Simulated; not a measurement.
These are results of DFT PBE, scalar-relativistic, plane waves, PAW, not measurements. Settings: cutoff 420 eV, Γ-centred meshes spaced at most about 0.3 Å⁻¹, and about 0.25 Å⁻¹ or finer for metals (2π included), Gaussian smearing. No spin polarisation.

Each guess is relaxed in cell and atoms at zero pressure, on a coarse mesh first where it starts far from rest and then on a converged one. The steps can't lower the symmetry of the start, but it can rise. Energies are static (0 K, no zero-point motion).

Two unrelaxed guesses for ScAl4F2:

Guess 1.

```
Sc Al F
1.0
     5.59024    0.00000    0.00000
     0.00000    5.59024    0.00000
     0.00000    0.00000    3.30296
Sc Al F
1 4 2
Direct
  0.00000 0.00000 0.00000
  0.23500 0.23500 0.00000
  0.76500 0.23500 0.00000
  0.76500 0.76500 0.00000
  0.23500 0.76500 0.00000
  0.00000 0.50000 0.50000
  0.50000 0.00000 0.50000
```

Guess 2.

```
Sc Al F
1.0
     4.71256    0.00000    0.00000
    -2.35628    4.08119    0.00000
     0.00000    0.00000    6.07410
Sc Al F
1 4 2
Direct
  0.00000 0.00000 0.00000
  0.50000 0.00000 0.00000
  0.00000 0.50000 0.00000
  0.50000 0.50000 0.00000
  0.00000 0.00000 0.50000
  0.00000 0.00000 0.28682
  0.00000 0.00000 0.71318
```

Question: Do they relax into the same structure? If not, which is lower?

Answer: No. Guess 2 ends lower, by 0.42 eV/atom. Guess 1: P4/mmm at 14.7 Å³/atom → P4/mmm at 17.9 Å³/atom; Guess 2: P6/mmm at 16.7 Å³/atom → P6/mmm at 32.6 Å³/atom. Counting Al or Sc atoms around F (for each partner element, those within 1.25 times its shortest distance or 1.15 times the sum of covalent radii, where it is the nearest in units of that sum or under 1.3; a plus sign parts groups by distance over the sum of covalent radii; the shortest distance is added where it exceeds 1.18 times the sum of covalent radii), the end of guess 1 has F 8 from 2.8 Å and the end of guess 2 has F 1+1. End of guess 1. Conventional cell: a = 6.833 Å, c = 2.688 Å. Around Sc lie 2 Sc at 2.69 Å and 4 Al at 2.85 Å; Al has 4 Al at 2.69–2.81 Å, 4 F at 2.80 Å and 1 Sc at 2.85 Å; F is surrounded by 2 F at 2.69 Å and 8 Al at 2.80 Å (long against covalent radii, as for large ions). End of guess 2. Conventional cell: a = 5.753 Å, c = 7.974 Å. Sc has 2 F at 2.09 Å and 6 Al at 2.88 Å; Al on a site of symmetry mmm has 4 Al at 2.88 Å, 2 Sc at 2.88 Å and 4 F at 3.56 Å; F is surrounded by 1 Al at 1.89 Å, 1 Sc at 2.09 Å and 6 Al at 3.56 Å; 1 more site not described.

Ends held by symmetry can be saddle points. In P6/mmm, P4/mmm an odd number of electrons in the primitive cell allows no gap without spin; a larger cell or a magnetic state could open one. A magnetic state wasn't ruled out in cells without spin, among them P6/mmm, P4/mmm.
